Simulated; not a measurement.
**BaO (rocksalt): zero-pressure volume and bulk modulus with r²SCAN + D3(BJ)-ATM**

What volume and stiffness does r²SCAN + D3(BJ)-ATM give for BaO (rocksalt)?

Computed with an electronic-structure code (DFT r²SCAN + D3(BJ)-ATM, scalar-relativistic, plane waves, PAW, unless a step's input says otherwise).

**Measured values to compare with.**

A printed reference work, textbook reports, for a bulk crystal of BaO: lattice constant a 5.539 Å.

The results are compared with them further down.

### 1 Starting point

The structure is cubic, space group Fm-3m (No. 225). Conventional cell: a = 5.500 Å, b = 5.500 Å, c = 5.500 Å, α = 90.00°, β = 90.00°, γ = 90.00°. Ba (site symmetry m-3m) is surrounded by 6 O at 2.75 Å. O (site symmetry m-3m) is surrounded by 6 Ba at 2.75 Å.

Structure file:

```
CELL_PARAMETERS angstrom
0.00000 2.75000 2.75000
2.75000 0.00000 2.75000
2.75000 2.75000 0.00000
ATOMIC_POSITIONS crystal
Ba 0.50000 0.50000 0.50000
O 0.00000 0.00000 0.00000
```

An earlier run on this cell at PBE gave 3.02 GPa at 20.797 Å³/atom (8×8×8 mesh), mesh gap 1.97 eV. The cell is compressed at this level.

### 2 At the given cell

input.yaml

```yaml
crystal:
  lattice:
    - [0.0, 2.7500011019, 2.7500011019]
    - [2.7500011019, 0.0, 2.7500011019]
    - [2.7500011019, 2.7500011019, 0.0]
  atoms:
    - { symbol: Ba, position: [0.5, 0.5, 0.5] }
    - { symbol: O, position: [0.0, 0.0, 0.0] }
basis:
  ecutwfc: 500
  ecutrho_ratio: 4
kpoints:
  mp_grid: { grid: [8, 8, 8] }
hamiltonian:
  xc: r2scan
  dispersion: d3bjatm
scf:
  occupations: { method: gaussian, width: 0.05 }
output:
  forces: true
  stress: true
  eigenvalues: true
```

On the command line:

```
$ dft run input.yaml --threads 4 --pin off --max-ram 8192MiB --backend cpu --events-out ev --progress --plain --runs-dir out
```

The log of the run, cut to the lines that bear on the results:

```text
Warning: RAYON_NUM_THREADS=4 ignored (pool sized by the plan → 4); use --threads N
[...]
Pseudopotentials: kind: paw
Pseudopotential: Ba, paw, valence charge 10, recommended cutoff 500 eV (meta_gga), Ba.paw
Pseudopotential: O, paw, valence charge 6, recommended cutoff 500 eV (meta_gga), O.paw
Functional definition: r2SCAN
[...]
Crystal: 2 atoms, lattice volume = 41.594 Å³
Basis set: ecut = 500 eV, 1067 PW (Γ), exchange–correlation on 120×120×120 points (64 copies of the dense FFT grid, shifted against one another)
Bands: 12, of which v1, the nominal top of the filled ones, is band 8 counted from 1 (7 counted from 0)
Symmetry: 48 space group operations
Space group: Fm-3m (ITA 225), of the structure as read, at distance tolerance 3.5e-5 Å
k-points: 29 of 512
[...]
SCF iter   1: F=—  HF=-6536.066168 eV  |F-HF|=—  |Δ(HF+E_count)|=         —  Δρ=9.77e-3  dr2=5.93e-2  dr2_τ=5.14e-2  ethr=1.77e-3  ⟨swp⟩=7.2  Hψ=2766  notcnv=0
[...]
SCF iter   7: F=-6536.155373 eV  HF=-6536.155373 eV  |F-HF|=6.29e-9  |Δ(HF+E_count)|=   5.94e-9  Δρ=4.32e-6  dr2=7.65e-9  dr2_τ=7.77e-10  ethr=6.25e-10  ⟨swp⟩=5.1  Hψ=1699  notcnv=0
[...]
SCF converged after 7 iterations
Free energy (F): -6536.155373 eV
[...]
E sigma→0 (E₀):  -6536.155373 eV
Fermi energy:    9.795126 eV
[...]
--- Forces (eV/Å), atoms counted from 1 ---
  atom   1  Ba     0.00000000     0.00000000    -0.00000000
  atom   2  O     -0.00000000     0.00000000     0.00000000
[...]
--- Stress (GPa, compression-positive) ---
        1.210700       0.000000       0.000000
        0.000000       1.210700      -0.000000
       -0.000000      -0.000000       1.210700
  P = ⅓ Tr σ = 1.2107 GPa (12.107 kbar)
--- Band table (eV; the first three rows and the last of 29) ---
  k-point 0: bands = ["-17.9323", "-7.4041", "-1.9907", "-1.9907", "-1.9907", "8.1066", "8.1066", "8.1066", "12.9395", "13.8153", "13.8153", "13.8153"]
[...]
```

Run time: 1.7 s. Hardware: 4 threads of Arm Neoverse V1, shared host; peak memory 0.42 GiB.

Result: volume 20.797 Å³/atom, pressure 1.21 GPa, mesh gap 2.29 eV.

### 3 Stepping to 20.965 Å³/atom

Changes to input.yaml since step 2:

```diff
@@ -2,5 +2,5 @@
   lattice:
-    - [0.0, 2.7500011019, 2.7500011019]
-    - [2.7500011019, 0.0, 2.7500011019]
-    - [2.7500011019, 2.7500011019, 0.0]
+    - [0.0, 2.757380007, 2.757380007]
+    - [2.757380007, 0.0, 2.757380007]
+    - [2.757380007, 2.757380007, 0.0]
   atoms:
```

On the command line:

```
$ dft run input.yaml --threads 4 --pin off --max-ram 8192MiB --backend cpu --events-out ev --progress --plain --runs-dir out
```

The log of the run, cut to the lines that bear on the results:

```text
Warning: RAYON_NUM_THREADS=4 ignored (pool sized by the plan → 4); use --threads N
[...]
Pseudopotentials: kind: paw
Pseudopotential: Ba, paw, valence charge 10, recommended cutoff 500 eV (meta_gga), Ba.paw
Pseudopotential: O, paw, valence charge 6, recommended cutoff 500 eV (meta_gga), O.paw
Functional definition: r2SCAN
[...]
Crystal: 2 atoms, lattice volume = 41.930 Å³
Basis set: ecut = 500 eV, 1067 PW (Γ), exchange–correlation on 120×120×120 points (64 copies of the dense FFT grid, shifted against one another)
Bands: 12, of which v1, the nominal top of the filled ones, is band 8 counted from 1 (7 counted from 0)
Symmetry: 48 space group operations
Space group: Fm-3m (ITA 225), of the structure as read, at distance tolerance 3.5e-5 Å
k-points: 29 of 512
[...]
SCF iter   1: F=—  HF=-6536.069365 eV  |F-HF|=—  |Δ(HF+E_count)|=         —  Δρ=9.73e-3  dr2=5.96e-2  dr2_τ=5.05e-2  ethr=1.77e-3  ⟨swp⟩=7.3  Hψ=2772  notcnv=0
[...]
SCF iter   7: F=-6536.157219 eV  HF=-6536.157219 eV  |F-HF|=5.83e-9  |Δ(HF+E_count)|=   4.57e-9  Δρ=4.11e-6  dr2=7.09e-9  dr2_τ=7.12e-10  ethr=6.25e-10  ⟨swp⟩=5.1  Hψ=1709  notcnv=0
[...]
SCF converged after 7 iterations
Free energy (F): -6536.157219 eV
[...]
E sigma→0 (E₀):  -6536.157219 eV
Fermi energy:    9.695856 eV
[...]
--- Forces (eV/Å), atoms counted from 1 ---
  atom   1  Ba     0.00000000    -0.00000000    -0.00000000
  atom   2  O     -0.00000000     0.00000000    -0.00000000
[...]
--- Stress (GPa, compression-positive) ---
        0.553729       0.000000      -0.000000
        0.000000       0.553729       0.000000
       -0.000000       0.000000       0.553729
  P = ⅓ Tr σ = 0.5537 GPa (5.537 kbar)
--- Band table (eV; the first three rows and the last of 29) ---
  k-point 0: bands = ["-18.0430", "-7.4924", "-2.1188", "-2.1188", "-2.1188", "8.0183", "8.0183", "8.0183", "12.7883", "13.7075", "13.7075", "13.7075"]
[...]
```

It took 1.2 s on 4 threads of Arm Neoverse V1, shared host; peak memory 0.42 GiB.

Read off: volume 20.965 Å³/atom, pressure 0.55 GPa, gap on the mesh 2.32 eV.

### 4 Stepping to 21.112 Å³/atom

Changes to input.yaml since step 3:

```diff
@@ -2,5 +2,5 @@
   lattice:
-    - [0.0, 2.757380007, 2.757380007]
-    - [2.757380007, 0.0, 2.757380007]
-    - [2.757380007, 2.757380007, 0.0]
+    - [0.0, 2.7638297611, 2.7638297611]
+    - [2.7638297611, 0.0, 2.7638297611]
+    - [2.7638297611, 2.7638297611, 0.0]
   atoms:
```

On the command line:

```
$ dft run input.yaml --threads 4 --pin off --max-ram 8192MiB --backend cpu --events-out ev --progress --plain --runs-dir out
```

The log of the run, cut to the lines that bear on the results:

```text
Warning: RAYON_NUM_THREADS=4 ignored (pool sized by the plan → 4); use --threads N
[...]
Pseudopotentials: kind: paw
Pseudopotential: Ba, paw, valence charge 10, recommended cutoff 500 eV (meta_gga), Ba.paw
Pseudopotential: O, paw, valence charge 6, recommended cutoff 500 eV (meta_gga), O.paw
Functional definition: r2SCAN
[...]
Crystal: 2 atoms, lattice volume = 42.224 Å³
Basis set: ecut = 500 eV, 1067 PW (Γ), exchange–correlation on 120×120×120 points (64 copies of the dense FFT grid, shifted against one another)
Bands: 12, of which v1, the nominal top of the filled ones, is band 8 counted from 1 (7 counted from 0)
Symmetry: 48 space group operations
Space group: Fm-3m (ITA 225), of the structure as read, at distance tolerance 3.5e-5 Å
k-points: 29 of 512
[...]
SCF iter   1: F=—  HF=-6536.071031 eV  |F-HF|=—  |Δ(HF+E_count)|=         —  Δρ=9.75e-3  dr2=6.04e-2  dr2_τ=4.99e-2  ethr=1.77e-3  ⟨swp⟩=7.2  Hψ=2796  notcnv=0
[...]
SCF iter   7: F=-6536.157726 eV  HF=-6536.157726 eV  |F-HF|=7.44e-9  |Δ(HF+E_count)|=   4.34e-9  Δρ=4.53e-6  dr2=8.97e-9  dr2_τ=8.34e-10  ethr=6.25e-10  ⟨swp⟩=5.3  Hψ=1781  notcnv=0
[...]
SCF converged after 7 iterations
Free energy (F): -6536.157726 eV
[...]
E sigma→0 (E₀):  -6536.157726 eV
Fermi energy:    9.610062 eV
[...]
--- Forces (eV/Å), atoms counted from 1 ---
  atom   1  Ba     0.00000000     0.00000000     0.00000000
  atom   2  O     -0.00000000     0.00000000    -0.00000000
[...]
--- Stress (GPa, compression-positive) ---
        0.000268      -0.000000       0.000000
        0.000000       0.000268       0.000000
       -0.000000      -0.000000       0.000268
  P = ⅓ Tr σ = 0.0003 GPa (0.003 kbar)
--- Band table (eV; the first three rows and the last of 29) ---
  k-point 0: bands = ["-18.1394", "-7.5685", "-2.2299", "-2.2299", "-2.2299", "7.9419", "7.9419", "7.9419", "12.6577", "13.6141", "13.6141", "13.6141"]
[...]
```

It took 1.2 s on 4 threads of Arm Neoverse V1, shared host; peak memory 0.42 GiB.

This gives: volume 21.112 Å³/atom, pressure 0.00 GPa, mesh gap 2.35 eV.

### 5 Volume × 0.98 of the new zero

Changes to input.yaml since step 4:

```diff
@@ -2,5 +2,5 @@
   lattice:
-    - [0.0, 2.7638297611, 2.7638297611]
-    - [2.7638297611, 0.0, 2.7638297611]
-    - [2.7638297611, 2.7638297611, 0.0]
+    - [0.0, 2.7452800092, 2.7452800092]
+    - [2.7452800092, 0.0, 2.7452800092]
+    - [2.7452800092, 2.7452800092, 0.0]
   atoms:
```

On the command line:

```
$ dft run input.yaml --threads 4 --pin off --max-ram 8192MiB --backend cpu --events-out ev --progress --plain --runs-dir out
```

The log of the run, cut to the lines that bear on the results:

```text
Warning: RAYON_NUM_THREADS=4 ignored (pool sized by the plan → 4); use --threads N
[...]
Pseudopotentials: kind: paw
Pseudopotential: Ba, paw, valence charge 10, recommended cutoff 500 eV (meta_gga), Ba.paw
Pseudopotential: O, paw, valence charge 6, recommended cutoff 500 eV (meta_gga), O.paw
Functional definition: r2SCAN
[...]
Crystal: 2 atoms, lattice volume = 41.380 Å³
Basis set: ecut = 500 eV, 1067 PW (Γ), exchange–correlation on 120×120×120 points (64 copies of the dense FFT grid, shifted against one another)
Bands: 12, of which v1, the nominal top of the filled ones, is band 8 counted from 1 (7 counted from 0)
Symmetry: 48 space group operations
Space group: Fm-3m (ITA 225), of the structure as read, at distance tolerance 3.5e-5 Å
k-points: 29 of 512
[...]
SCF iter   1: F=—  HF=-6536.063405 eV  |F-HF|=—  |Δ(HF+E_count)|=         —  Δρ=9.76e-3  dr2=5.87e-2  dr2_τ=5.18e-2  ethr=1.77e-3  ⟨swp⟩=7.2  Hψ=2766  notcnv=0
[...]
SCF iter   7: F=-6536.153472 eV  HF=-6536.153472 eV  |F-HF|=5.27e-9  |Δ(HF+E_count)|=   9.14e-9  Δρ=3.99e-6  dr2=6.45e-9  dr2_τ=6.92e-10  ethr=6.25e-10  ⟨swp⟩=5.1  Hψ=1705  notcnv=0
[...]
SCF converged after 7 iterations
Free energy (F): -6536.153472 eV
[...]
E sigma→0 (E₀):  -6536.153472 eV
Fermi energy:    9.859247 eV
[...]
--- Forces (eV/Å), atoms counted from 1 ---
  atom   1  Ba     0.00000000    -0.00000000     0.00000000
  atom   2  O     -0.00000000     0.00000000     0.00000000
[...]
--- Stress (GPa, compression-positive) ---
        1.644262      -0.000000      -0.000000
        0.000000       1.644262      -0.000000
        0.000000       0.000000       1.644262
  P = ⅓ Tr σ = 1.6443 GPa (16.443 kbar)
--- Band table (eV; the first three rows and the last of 29) ---
  k-point 0: bands = ["-17.8611", "-7.3469", "-1.9082", "-1.9082", "-1.9082", "8.1637", "8.1637", "8.1637", "13.0372", "13.8847", "13.8847", "13.8847"]
[...]
```

It took 1.3 s on 4 threads of Arm Neoverse V1, shared host; peak memory 0.42 GiB.

Read off: volume 20.690 Å³/atom, pressure 1.64 GPa, mesh gap 2.28 eV.

### 6 Volume × 1.02 of the new zero

Changes to input.yaml since step 5:

```diff
@@ -2,5 +2,5 @@
   lattice:
-    - [0.0, 2.7452800092, 2.7452800092]
-    - [2.7452800092, 0.0, 2.7452800092]
-    - [2.7452800092, 2.7452800092, 0.0]
+    - [0.0, 2.7821338029, 2.7821338029]
+    - [2.7821338029, 0.0, 2.7821338029]
+    - [2.7821338029, 2.7821338029, 0.0]
   atoms:
```

On the command line:

```
$ dft run input.yaml --threads 4 --pin off --max-ram 8192MiB --backend cpu --events-out ev --progress --plain --runs-dir out
```

The log of the run, cut to the lines that bear on the results:

```text
Warning: RAYON_NUM_THREADS=4 ignored (pool sized by the plan → 4); use --threads N
[...]
Pseudopotentials: kind: paw
Pseudopotential: Ba, paw, valence charge 10, recommended cutoff 500 eV (meta_gga), Ba.paw
Pseudopotential: O, paw, valence charge 6, recommended cutoff 500 eV (meta_gga), O.paw
Functional definition: r2SCAN
[...]
Crystal: 2 atoms, lattice volume = 43.069 Å³
Basis set: ecut = 500 eV, 1067 PW (Γ), exchange–correlation on 120×120×120 points (64 copies of the dense FFT grid, shifted against one another)
Bands: 12, of which v1, the nominal top of the filled ones, is band 8 counted from 1 (7 counted from 0)
Symmetry: 48 space group operations
Space group: Fm-3m (ITA 225), of the structure as read, at distance tolerance 3.5e-5 Å
k-points: 29 of 512
[...]
SCF iter   1: F=—  HF=-6536.070374 eV  |F-HF|=—  |Δ(HF+E_count)|=         —  Δρ=9.64e-3  dr2=6.08e-2  dr2_τ=4.78e-2  ethr=1.77e-3  ⟨swp⟩=7.4  Hψ=2783  notcnv=0
[...]
SCF iter   7: F=-6536.153776 eV  HF=-6536.153776 eV  |F-HF|=7.66e-9  |Δ(HF+E_count)|=   1.11e-8  Δρ=4.48e-6  dr2=9.26e-9  dr2_τ=8.59e-10  ethr=6.25e-10  ⟨swp⟩=5.3  Hψ=1790  notcnv=0
[...]
SCF converged after 7 iterations
Free energy (F): -6536.153776 eV
[...]
E sigma→0 (E₀):  -6536.153776 eV
Fermi energy:    9.371334 eV
[...]
--- Forces (eV/Å), atoms counted from 1 ---
  atom   1  Ba     0.00000000     0.00000000    -0.00000000
  atom   2  O     -0.00000000     0.00000000     0.00000000
[...]
--- Stress (GPa, compression-positive) ---
       -1.470760       0.000000       0.000000
        0.000000      -1.470760       0.000000
       -0.000000      -0.000000      -1.470760
  P = ⅓ Tr σ = -1.4708 GPa (-14.708 kbar)
--- Band table (eV; the first three rows and the last of 29) ---
  k-point 0: bands = ["-18.4103", "-7.7796", "-2.5405", "-2.5405", "-2.5405", "7.7295", "7.7295", "7.7295", "12.2945", "13.3529", "13.3529", "13.3529"]
[...]
```

It took 1.4 s on 4 threads of Arm Neoverse V1, shared host; peak memory 0.43 GiB.

Read off: volume 21.534 Å³/atom, pressure -1.47 GPa, mesh gap 2.41 eV.

### 7 Volume × 0.96 of the new zero

Changes to input.yaml since step 6:

```diff
@@ -2,5 +2,5 @@
   lattice:
-    - [0.0, 2.7821338029, 2.7821338029]
-    - [2.7821338029, 0.0, 2.7821338029]
-    - [2.7821338029, 2.7821338029, 0.0]
+    - [0.0, 2.7264761313, 2.7264761313]
+    - [2.7264761313, 0.0, 2.7264761313]
+    - [2.7264761313, 2.7264761313, 0.0]
   atoms:
```

On the command line:

```
$ dft run input.yaml --threads 4 --pin off --max-ram 8192MiB --backend cpu --events-out ev --progress --plain --runs-dir out
```

The log of the run, cut to the lines that bear on the results:

```text
Warning: RAYON_NUM_THREADS=4 ignored (pool sized by the plan → 4); use --threads N
[...]
Pseudopotentials: kind: paw
Pseudopotential: Ba, paw, valence charge 10, recommended cutoff 500 eV (meta_gga), Ba.paw
Pseudopotential: O, paw, valence charge 6, recommended cutoff 500 eV (meta_gga), O.paw
Functional definition: r2SCAN
[...]
Crystal: 2 atoms, lattice volume = 40.535 Å³
Basis set: ecut = 500 eV, 965 PW (Γ), exchange–correlation on 120×120×120 points (64 copies of the dense FFT grid, shifted against one another)
Bands: 12, of which v1, the nominal top of the filled ones, is band 8 counted from 1 (7 counted from 0)
Symmetry: 48 space group operations
Space group: Fm-3m (ITA 225), of the structure as read, at distance tolerance 3.4e-5 Å
k-points: 29 of 512
[...]
SCF iter   1: F=—  HF=-6536.046503 eV  |F-HF|=—  |Δ(HF+E_count)|=         —  Δρ=9.91e-3  dr2=5.87e-2  dr2_τ=5.43e-2  ethr=1.77e-3  ⟨swp⟩=7.2  Hψ=2777  notcnv=0
[...]
SCF iter   7: F=-6536.140056 eV  HF=-6536.140056 eV  |F-HF|=3.99e-9  |Δ(HF+E_count)|=   8.33e-9  Δρ=3.53e-6  dr2=4.89e-9  dr2_τ=5.32e-10  ethr=6.25e-10  ⟨swp⟩=4.9  Hψ=1584  notcnv=0
[...]
SCF converged after 7 iterations
Free energy (F): -6536.140056 eV
[...]
E sigma→0 (E₀):  -6536.140056 eV
Fermi energy:    10.119533 eV
[...]
--- Forces (eV/Å), atoms counted from 1 ---
  atom   1  Ba     0.00000000    -0.00000000     0.00000000
  atom   2  O     -0.00000000     0.00000000    -0.00000000
[...]
--- Stress (GPa, compression-positive) ---
        3.481762       0.000000       0.000000
        0.000000       3.481762       0.000000
       -0.000000       0.000000       3.481762
  P = ⅓ Tr σ = 3.4818 GPa (34.818 kbar)
--- Band table (eV; the first three rows and the last of 29) ---
  k-point 0: bands = ["-17.5753", "-7.1139", "-1.5748", "-1.5748", "-1.5748", "8.3955", "8.3955", "8.3955", "13.4343", "14.1654", "14.1654", "14.1654"]
[...]
```

It took 1.2 s on 4 threads of Arm Neoverse V1, shared host; peak memory 0.42 GiB.

In short: volume 20.268 Å³/atom, pressure 3.48 GPa, mesh gap 2.20 eV.

### 8 Volume × 1.04 of the new zero

Changes to input.yaml since step 7:

```diff
@@ -2,5 +2,5 @@
   lattice:
-    - [0.0, 2.7264761313, 2.7264761313]
-    - [2.7264761313, 0.0, 2.7264761313]
-    - [2.7264761313, 2.7264761313, 0.0]
+    - [0.0, 2.800200113, 2.800200113]
+    - [2.800200113, 0.0, 2.800200113]
+    - [2.800200113, 2.800200113, 0.0]
   atoms:
```

On the command line:

```
$ dft run input.yaml --threads 4 --pin off --max-ram 8192MiB --backend cpu --events-out ev --progress --plain --runs-dir out
```

The log of the run, cut to the lines that bear on the results:

```text
Warning: RAYON_NUM_THREADS=4 ignored (pool sized by the plan → 4); use --threads N
[...]
Pseudopotentials: kind: paw
Pseudopotential: Ba, paw, valence charge 10, recommended cutoff 500 eV (meta_gga), Ba.paw
Pseudopotential: O, paw, valence charge 6, recommended cutoff 500 eV (meta_gga), O.paw
Functional definition: r2SCAN
[...]
Crystal: 2 atoms, lattice volume = 43.913 Å³
Basis set: ecut = 500 eV, 1139 PW (Γ), exchange–correlation on 120×120×120 points (64 copies of the dense FFT grid, shifted against one another)
Bands: 12, of which v1, the nominal top of the filled ones, is band 8 counted from 1 (7 counted from 0)
Symmetry: 48 space group operations
Space group: Fm-3m (ITA 225), of the structure as read, at distance tolerance 3.5e-5 Å
k-points: 29 of 512
[...]
SCF iter   1: F=—  HF=-6536.062309 eV  |F-HF|=—  |Δ(HF+E_count)|=         —  Δρ=9.64e-3  dr2=6.26e-2  dr2_τ=4.62e-2  ethr=1.77e-3  ⟨swp⟩=7.6  Hψ=2781  notcnv=0
[...]
SCF iter   7: F=-6536.142487 eV  HF=-6536.142487 eV  |F-HF|=5.70e-9  |Δ(HF+E_count)|=   1.40e-8  Δρ=3.86e-6  dr2=7.12e-9  dr2_τ=6.76e-10  ethr=6.25e-10  ⟨swp⟩=5.3  Hψ=1749  notcnv=0
[...]
SCF converged after 7 iterations
Free energy (F): -6536.142487 eV
[...]
E sigma→0 (E₀):  -6536.142487 eV
Fermi energy:    9.142442 eV
[...]
--- Forces (eV/Å), atoms counted from 1 ---
  atom   1  Ba     0.00000000    -0.00000000     0.00000000
  atom   2  O     -0.00000000     0.00000000     0.00000000
[...]
--- Stress (GPa, compression-positive) ---
       -2.786705      -0.000000      -0.000000
        0.000000      -2.786705      -0.000000
       -0.000000      -0.000000      -2.786705
  P = ⅓ Tr σ = -2.7867 GPa (-27.867 kbar)
--- Band table (eV; the first three rows and the last of 29) ---
  k-point 0: bands = ["-18.6742", "-7.9810", "-2.8407", "-2.8407", "-2.8407", "7.5258", "7.5258", "7.5258", "11.9467", "13.1007", "13.1007", "13.1007"]
[...]
```

Wall time 1.3 s (4 threads of Arm Neoverse V1, shared host); peak memory 0.43 GiB.

Read off: volume 21.957 Å³/atom, pressure -2.79 GPa, gap on the mesh 2.47 eV.

### 9 Energy and pressure against volume

Energies have the smearing extrapolated to zero and count from the lowest point.

```tsv
volume (Å³/atom)	energy (meV/atom)	pressure (GPa)
20.268	8.83	3.48
20.690	2.13	1.64
21.112	0.00	0.00
21.534	1.97	-1.47
21.957	7.62	-2.79
```

volume (Å³/atom), energy (meV/atom) and a bar:
```
    20.27        8.8 ##############################
    20.69        2.1 #######
    21.11        0.0 
    21.53        2.0 #######
    21.96        7.6 ##########################
```

### 10 What came out

```
         quantity           value
               V0  21.112 Å³/atom
               B0          78 GPa
  gap on the mesh         2.35 eV
dispersion energy    -98 meV/atom
      time in all           9.4 s
```

In words: r²SCAN + D3(BJ)-ATM puts the minimum at 21.11 Å³/atom, +1.5 % from the cell given, which stood at 3.0 GPa under PBE, with a bulk modulus of 78 GPa. A measured lattice constant a of BaO is 5.539 Å (a printed reference work, textbook); the calculated 5.528 Å misses it by -0.2 %. The calculation is for 0 K without zero-point motion.
